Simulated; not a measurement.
The elements of this relaxed trial crystal are hidden behind letters.

```
lattice vectors (Å)
  -2.2824    2.2824    9.7670
   2.2824   -2.2824    9.7670
   2.2824    2.2824   -9.7670
fractional positions
X 0.5000 0.5000 0.0000
Z 0.8373 0.8373 0.0000
Z 0.1627 0.1627 0.0000
Q 0.5749 0.0749 0.5000
Q 0.2500 0.7500 0.5000
Q 0.9251 0.4251 0.5000
```

Theory: DFT PBE, scalar-relativistic, plane waves, PAW. Settings of the last relaxation (6-atom cell): 420 eV, 8×8×8 k points, Gaussian smearing of 0.02 eV, no spin polarisation.

```
Space group                              : I-4m2 (No. 119)
Conventional cell                        : a = 4.565 Å, c = 19.534 Å
Volume per atom                          : 33.92 Å³
Density                                  : 5.49 g/cm³
Formation energy                         : −0.456 eV/atom
Gap on the 8×8×8 mesh of the 6-atom cell : 0.66 eV
```

Energies are uncorrected and count from the elements' standard states at the same level.

Question: X is a d-block element of period 4, Z is a d-block element of period 5 and Q is a p-block element of period 5. Which elements are they?

Answer: X = Zn, Z = Cd, Q = Te, so the formula is ZnCd2Te3. Density times volume gives a mean mass of 5.49 × 33.92/1.6605 = 112.1 u per atom, and this set has 112.2 u. Among the elements that the hints allow, noble gases aside, only these give it. Zn is surrounded by 4 Te at 2.71 Å; around Cd lie 4 Te at 2.85 Å; around Te on a site of symmetry 2mm lie 2 Zn at 2.71 Å and 2 Cd at 2.85 Å; 1 more site not described.

These runs have no spin–orbit coupling, which can matter for Te. Kohn–Sham gaps at this level usually fall short of measured ones. The missing spin–orbit coupling can work the other way here. A later test with randomly moved atoms came back to the same energy, though modes that don't fit the test's cell weren't probed.

Wall-clock times with 6 atoms in the input, where recorded: PBE single point, 9.8 s; PBE cell relaxation, 49 s. They ran on 4 threads of Intel Xeon Platinum 8259CL (Skylake/Cascade Lake). Launch command: `dft run input.yaml --threads 4 --pin off --max-ram 8192MiB --backend cpu --events-out ev --progress --plain --runs-dir out`. Each time covers all that its run computed. The hosts were shared, so the times are rough. The program was a development build.
